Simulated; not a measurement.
Level of theory: DFT PBE, scalar-relativistic, plane waves, PAW. All cells share a 420 eV cutoff and Γ-centred k meshes spaced at most about 0.3 Å⁻¹ (about 0.25 or finer for metals, 2π included). No spin polarisation.

All energies are static (0 K, no zero-point motion).

Question: Which of these relaxed structures of CsI2 is the lowest in energy?
A.

Space group P-6m2 (No. 187). a = 6.681 Å, b = 6.681 Å, c = 3.523 Å, α = 90.00°, β = 90.00°, γ = 120.00°
```
atom  site  symmetry       x       y       z
  Cs    1f      -6m2  0.6667  0.3333  0.5000
   I    1b      -6m2  0.0000  0.0000  0.5000
   I    1c      -6m2  0.3333  0.6667  0.0000
```

B.

Space group Fm-3m (No. 225). a = 8.996 Å, b = 8.996 Å, c = 8.996 Å, α = 90.00°, β = 90.00°, γ = 90.00°
```tsv
atom	site	symmetry	x	y	z
Cs	4a	m-3m	0.0000	0.0000	0.0000
I	8c	-43m	0.2500	0.7500	0.7500
```

Answer: A. The other, B, lies 41 meV/atom higher. Forms: A P-6m2; B fluorite type, Fm-3m. Counting I atoms around Cs (those within 1.25 times the shortest such distance or 1.15 times the sum of covalent radii, 1.27 where that leaves under three; a plus sign parts nearer from farther groups): A has Cs 3+6; B has Cs 8. Both come from invented guesses. The lowest form computed isn't among them: it has space group I4/mmm (No. 139), 53.6 Å³/atom and lies 70 meV/atom below the best shown.

These runs have no spin–orbit coupling, which can matter for I. In P-6m2, Fm-3m an odd number of electrons in the primitive cell allows no gap without spin; a larger cell or a magnetic state could open one. A magnetic state wasn't ruled out in cells without spin, among them P-6m2, Fm-3m. Cells relaxed within their symmetry can be saddle points. Some candidate types were left out of the draw beforehand, so a known form may be missing.
